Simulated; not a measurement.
## AlH₃: zone-centre modes

All numbers below come from an electronic-structure code, DFT PBE, scalar-relativistic, plane waves, PAW. Settings: 420 eV plane-wave cutoff, Γ-centred 4×4×4 mesh, fixed occupations. No spin polarisation. Phonons by linear response, acoustic sum rule imposed.

The cell, relaxed at this level:
```yaml
crystal:
  lattice:
    - [5.53206, 0.00000, 0.00000]
    - [0.00000, 5.53206, 0.00000]
    - [0.00000, 0.00000, 5.53206]
  atoms:
    - { symbol: Al, position: [0.87500, 0.12500, 0.62500] }
    - { symbol: Al, position: [0.37500, 0.37500, 0.37500] }
    - { symbol: Al, position: [0.12500, 0.62500, 0.87500] }
    - { symbol: Al, position: [0.62500, 0.87500, 0.12500] }
    - { symbol: H, position: [0.62500, 0.29560, 0.54560] }
    - { symbol: H, position: [0.12500, 0.20440, 0.45440] }
    - { symbol: H, position: [0.04560, 0.87500, 0.70440] }
    - { symbol: H, position: [0.95440, 0.37500, 0.79560] }
    - { symbol: H, position: [0.79560, 0.95440, 0.37500] }
    - { symbol: H, position: [0.70440, 0.04560, 0.87500] }
    - { symbol: H, position: [0.20440, 0.45440, 0.12500] }
    - { symbol: H, position: [0.29560, 0.54560, 0.62500] }
    - { symbol: H, position: [0.45440, 0.12500, 0.20440] }
    - { symbol: H, position: [0.54560, 0.62500, 0.29560] }
    - { symbol: H, position: [0.87500, 0.70440, 0.04560] }
    - { symbol: H, position: [0.37500, 0.79560, 0.95440] }
```

It was reached by relaxing an invented guess, and it needn't be the stable form of this composition.

Problem. Is this structure stable against zone-centre distortions?

Solution. No: 1 of the 45 optical modes are imaginary.

Problem. List the optical modes at Γ without the LO field (i marks imaginary ones).

Solution.
```tsv
frequency (THz)	degeneracy	IR intensity of the level ((D/Å)²/amu)
3.28i	1	0.00
7.94	1	0.00
8.60	2	0.00
9.42	3	20.20
9.64	3	0.00
12.05	3	16.46
13.81	2	0.00
14.75	3	0.00
18.70	3	343.22
23.76	3	0.00
24.37	2	0.00
25.44	3	32.14
28.41	3	0.00
29.72	1	0.00
44.56	3	34.28
49.51	2	0.00
52.43	3	457.68
54.56	1	0.00
58.51	3	0.00
```

The PBE phonon run behind this took 32 s of wall time on 4 threads of Intel Xeon Platinum 8488C (Sapphire Rapids), with a peak memory of 0.98 GiB. Command: `dft run input.yaml --threads 4 --pin off --max-ram 8192MiB --backend cpu --events-out ev --progress --plain --runs-dir out`. The host was shared, and the program was a development build.
